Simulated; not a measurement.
Li2Se (antifluorite), relaxed with r2SCAN. Space group Fm-3m (No. 225), cubic; conventional cell a = 5.987 Å, 17.88 Å³ an atom. Se is surrounded by 8 Li at 2.59 Å; Li is surrounded by 4 Se at 2.59 Å.

The axes x, y and z are those of this cell:
```
Se Li
1.0
     0.00000    2.99352    2.99352
     2.99352    0.00000    2.99352
     2.99352    2.99352    0.00000
Se Li
1 2
Direct
  0.00000 0.00000 0.00000
  0.25000 0.25000 0.25000
  0.75000 0.75000 0.75000
```

Unstrained: PBE gives an indirect gap of 2.974 eV, from Γ to X; the least direct gap is 3.418 eV at Γ. The r2SCAN gap is indirect, 3.478 eV (Γ to X), below the direct gap of 4.096 eV at Γ. The HSE06 gap is indirect, 3.816 eV (Γ to X), below the direct gap of 4.382 eV at Γ. Meshes: PBE 8×8×8, r2SCAN 8×8×8, HSE06 6×6×6. Strains are changes of length per length, and xy shears are angles. After each strain the atoms were relaxed again with r2SCAN within the symmetry that the strain leaves, so tilts or polar shifts that break it weren't tested; points keep the names that they have in the unstrained zone. No spin polarisation and no zero-point or thermal motion.

(1) Estimate what uniaxial +0.52 % along [111], other directions held does to the gap.

(2) One strain changed the r2SCAN stress by xx +0.01, yy +0.01, zz +0.01, xy -0.53 GPa (compression positive) and the gap by -0.038 eV (PBE), -0.039 eV (r2SCAN), -0.038 eV (HSE06). Which kind of strain was it, and roughly how large?

(3) Estimate what epitaxial -4.17 % in the plane normal to [111], free normal strain +1.73 % does to the gap.

Results:

(1) PBE: the gap goes from 2.974 to 2.973 eV (-0.001 eV); with r2SCAN the top three valence levels at Γ, degenerate before, become 2+1 from the top over 15 meV. r2SCAN: the gap goes from 3.478 to 3.477 eV (-0.001 eV). HSE06: the gap goes from 3.816 to 3.815 eV (-0.001 eV). The r2SCAN energy rises by 0.1 meV an atom.

(2) Xy shear, engineering strain (angle) +1.79 %. The pattern of the stress gives the kind; the size needs the stiffness, so it is an estimate.

(3) PBE: the gap goes from 2.974 to 2.795 eV (-0.179 eV); with r2SCAN the top three valence levels at Γ, degenerate before, become 2+1 from the top over 307 meV. r2SCAN: the gap goes from 3.478 to 3.299 eV (-0.179 eV). HSE06: the gap goes from 3.816 to 3.636 eV (-0.180 eV). The r2SCAN energy rises by 17.9 meV an atom.

Spin-orbit coupling is left out.

The meshes of the hybrids are coarse, so their gaps aren't converged to the digits shown.

The splittings at Γ are without spin-orbit coupling, which regroups them where it is of like size or larger.

Wall-clock times with 3 atoms in the input: PBE single point (4 runs), 0.61 to 1.6 s each; r2SCAN single point (4 runs), 1.3 to 3 s each; HSE06 single point (4 runs), 22 to 74 s each. They ran on 2 to 4 threads of Arm Neoverse V1 (where recorded). Launch command of the longest: `dft run input.yaml --threads 2 --pin off --max-ram 2211MiB --backend cpu --events-out ev --progress --plain --runs-dir out`. The times give a sense of scale, and aren't a controlled comparison. Some hosts were shared with other jobs. The program was a development build.
